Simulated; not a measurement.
# RbDyH4: competing structures

Computed with DFT PBE, scalar-relativistic, plane waves, PAW, and for the lanthanide a 4f-in-core norm-conserving potential. All cells share a 630 eV cutoff and Γ-centred k meshes spaced at most about 0.3 Å⁻¹ (about 0.25 or finer for metals, 2π included). No spin polarisation.

Energies over the elements count from the elements' standard structures at the same level (H₂ as a molecule), with no fitted energy shifts.

All energies are static (0 K, no zero-point motion). Only the structures computed here compete, so a lower one can exist. Kohn–Sham gaps at this level usually fall short of measured ones. With hydrogen, zero-point motion can shift formation energies by some tens of meV/atom.

Invented guesses were relaxed alike, and ends that match in structure were merged. ΔE counts from the first row. Coordination counts H atoms around Dy and Rb (those within 1.25 times the shortest such distance or 1.15 times the sum of covalent radii, 1.27 where that leaves under three; a plus sign parts nearer from farther groups). The ends were matched against large subsets of the Crystallography Open Database and the Materials Project, so a missing match doesn't prove that a structure is unreported.

```csv
#,reached from,type and space group,atoms,Å³/atom,coordination,ΔE (meV/atom),gap on mesh (eV),in databases
1,LaGdC4 type (Cmmm),Cmmm (No. 65),6,12.9,"Rb 10, Dy 6+4",0,0.00,no match
2,LaPrC4 type (P4/mmm),P4/mmm (No. 123),6,14.4,"Rb 10, Dy 8+2",95,0.00,no match
3,EuAlAg4 type (P-6m2),P-6m2 (No. 187),6,15.5,"Rb 15, Dy 6",180,0.12,no match
4,SmSiNi4 type (Cmmm),Cmmm (No. 65),6,17.7,"Rb 8, Dy 2",388,0.00,no match
5,PrYNi4 type (F-43m),F-43m (No. 216),6,12.1,"Rb 12, Dy 12",613,0.77,no match
```

The lowest: Space group Cmmm (No. 65), orthorhombic, a = 4.903 Å, b = 7.097 Å, c = 4.462 Å. Rb has 10 H at 2.56–2.64 Å, 4 Dy at 3.31 Å, 8 H at 4.03 Å and 4 Dy at 4.19 Å; Dy has 2 H at 2.29 Å, 4 H at 2.44 Å, 4 H at 2.76 Å, 4 Rb at 3.31 Å, 4 Rb at 4.19 Å and 8 H at 4.19 Å; H on its first site has 1 H at 1.96 Å, 2 Dy at 2.44 Å, 3 Rb at 2.57–2.64 Å and 2 H at 2.59 Å; H on its second site has 1 Dy at 2.29 Å, 5 H at 2.52–2.66 Å, 2 Rb at 2.56 Å and 2 Dy at 2.76 Å. Its energy over the elements is +0.05 eV/atom. The separate elements lie lower, so it is unstable against them. An observed structure of this formula, if there is one, may be missing.

```
CELL_PARAMETERS angstrom
2.45171 -3.54835 0.00000
2.45171 3.54835 0.00000
0.00000 0.00000 4.46192
ATOMIC_POSITIONS crystal
Rb 0.00000 0.00000 0.00000
Dy 0.50000 0.50000 0.50000
H 0.63814 0.36186 0.00000
H 0.17730 0.82270 0.50000
H 0.82270 0.17730 0.50000
H 0.36186 0.63814 0.00000
```

The second: Space group P4/mmm (No. 123), tetragonal, a = 3.454 Å, c = 7.219 Å. Around Rb lie 8 H at 2.48 Å and 2 H at 2.64 Å; Dy is surrounded by 8 H at 2.63 Å, 2 H at 3.18 Å, 4 Dy at 3.45 Å, 2 H at 4.04 Å and 8 Rb at 4.36 Å; H on its first site has 1 H at 0.86 Å and 4 Rb at 2.48 Å; H on its second site is surrounded by 1 H at 1.94 Å, 4 Dy at 2.63 Å and 1 Rb at 2.64 Å. Counting H atoms around Dy and Rb, the first has Rb 10, Dy 6+4 and the second has Rb 10, Dy 8+2. The second holds H–H pairs (shortest 0.86 Å); in the first the shortest H–H distance is 1.96 Å. Cells relaxed within their symmetry can be saddle points.

```yaml
crystal:
  lattice:
    - [3.45448, 0.00000, 0.00000]
    - [0.00000, 3.45448, 0.00000]
    - [0.00000, 0.00000, 7.21936]
  atoms:
    - { symbol: Rb, position: [0.50000, 0.50000, 0.50000] }
    - { symbol: Dy, position: [0.00000, 0.00000, 0.00000] }
    - { symbol: H, position: [0.00000, 0.00000, 0.55951] }
    - { symbol: H, position: [0.50000, 0.50000, 0.13465] }
    - { symbol: H, position: [0.50000, 0.50000, 0.86535] }
    - { symbol: H, position: [0.00000, 0.00000, 0.44049] }
```

Some types were kept out of the candidates beforehand, so the set may lack a known form.

The lanthanide is trivalent by construction, without f bands, f moments or other valences. The reference runs of the other elements, and any phases without the lanthanide, used 420 eV, which shifts energies against them by under 10 meV/atom. The lanthanide's reference is the lowest of its hcp, dhcp and fcc cells.
